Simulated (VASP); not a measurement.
The system is SnF3.

```xyz
4
Lattice="2.5531 1.4740 3.0648 -2.5531 1.4740 3.0648 0.0000 -2.9481 3.0648" Properties=species:S:1:pos:R:3 pbc="T T T"
Sn    0.0000    0.0000    0.0000
F    -1.2765   -0.7370    3.0648
F     1.2765   -0.7370    3.0648
F     0.0000    1.4740    3.0648
```

The cell was built by a generator and needn't be a form met in nature.

| Item | Value |
| --- | --- |
| Program | VASP 6.6.1 |
| Task | relaxation of cell and atoms |
| Functional | PBE |
| Potentials or basis | VASP PAW PBE potentials, release 64 (Sn_d, F) |
| Cutoff | 520 eV |
| k mesh | 5 × 5 × 5 |
| Occupations | gaussian, width 0.15 eV |
| Spin | no spin polarisation |

At the start: pressure -9.6 GPa; volume 17.30 Å³/atom.

How do energy, volume and symmetry change on relaxing?

Over 20 steps the energy falls by 332.6 meV/atom and the volume is 11.31 Å³/atom (-34.6 %); space group R-3m (No. 166, to 0.05 Å).

Step by step:
```tsv
step	energy change (eV)	largest force (eV/Å)	pressure (GPa)	volume (Å³)
1	0.0000	0.0000	-9.56	69.20
2	-0.5339	0.0000	-5.78	59.36
3	-0.6172	0.0000	-1.97	55.64
4	-0.6187	0.0000	-0.56	54.90
5	-0.6189	0.0000	-1.32	55.17
6	-0.7096	0.0000	-1.00	53.27
7	-0.9305	0.0000	0.81	49.01
8	-1.0744	0.0000	15.53	40.43
9	-1.1204	0.0000	6.42	44.36
10	-1.1388	0.0000	7.37	43.09
11	-1.1121	0.0000	13.85	41.22
12	-1.1384	0.0000	11.52	42.51
13	-1.1393	0.0000	9.40	42.78
14	-1.1792	0.0000	9.10	42.63
15	-1.2463	0.0000	8.61	42.11
16	-1.1477	0.0000	14.32	40.69
17	-1.2527	0.0000	9.06	41.76
18	-1.2967	0.0000	5.73	42.69
19	-1.3207	0.0000	3.08	43.53
20	-1.3303	0.0000	-0.06	45.24
```

Final structure:
```cif
data_structure
_symmetry_space_group_name_H-M 'P 1'
_symmetry_Int_Tables_number 1
_cell_length_a 3.5648
_cell_length_b 3.5648
_cell_length_c 3.5648
_cell_angle_alpha 88.258
_cell_angle_beta 88.258
_cell_angle_gamma 88.258
_cell_volume 45.24
loop_
_atom_site_label
_atom_site_type_symbol
_atom_site_fract_x
_atom_site_fract_y
_atom_site_fract_z
_atom_site_occupancy
Sn1 Sn 0.00000 0.00000 0.00000 1
F1 F 0.00000 0.50000 0.50000 1
F2 F 0.50000 0.00000 0.50000 1
F3 F 0.50000 0.50000 0.00000 1
```

Caveat: the volume moved by over 15 % at a fixed basis, so the end points are rough; an odd number of electrons without spin polarisation forces a metal; a magnetic or distorted state may lie lower.

Timing: the PBE cell relaxation behind this (4 atoms in its input) took 67 s on one MPI rank of Intel Xeon 6975P-C (Granite Rapids). Command: `mpirun -np 1 vasp_std > vasp.out`. The host was shared with other jobs.
